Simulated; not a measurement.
MgZnO$_{2}$ (P-4m2) at 3 levels of theory

One geometry, relaxed with PBE; plane waves with PAW potentials, scalar-relativistic. No spin polarisation. Gaps are the least over mesh and band path; pressure is positive in compression, and isn't given for hybrids.

Space group P-4m2 (No. 115). a = 3.281 Å, b = 3.281 Å, c = 4.550 Å, α = 90.00°, β = 90.00°, γ = 90.00°
| atom | site | symmetry | x | y | z |
| --- | --- | --- | --- | --- | --- |
| Mg | 1c | -4m2 | 0.5000 | 0.5000 | 0.5000 |
| Zn | 1a | -4m2 | 0.0000 | 0.0000 | 0.0000 |
| O | 2g | 2mm. | 0.5000 | 0.0000 | 0.2539 |

| level | cutoff (eV) | k mesh | gap (eV) | pressure (GPa) |
| --- | --- | --- | --- | --- |
| PBE | 420 | 8×8×6 | 1.90 | 0.0 |

Task: What comes out on the same cell with HSE06, LDA?

Result:
```csv
level,cutoff (eV),k mesh,gap (eV),pressure (GPa)
HSE06,420,6×6×4,3.56,-
LDA,420,8×8×6,1.83,-9.1
```

It was reached by relaxing an invented guess, and it needn't be the stable form of this composition.

Timing: 4 of the runs behind this (inputs of 4 atoms) needed 67 s to 11 min of wall time each, on one thread of Intel Xeon at 2.7 GHz. Among them: PBE single point, 67 s; HSE06 single point, 11 min. Each time covers all that its run computed. The hosts were shared, and the program was a development build.
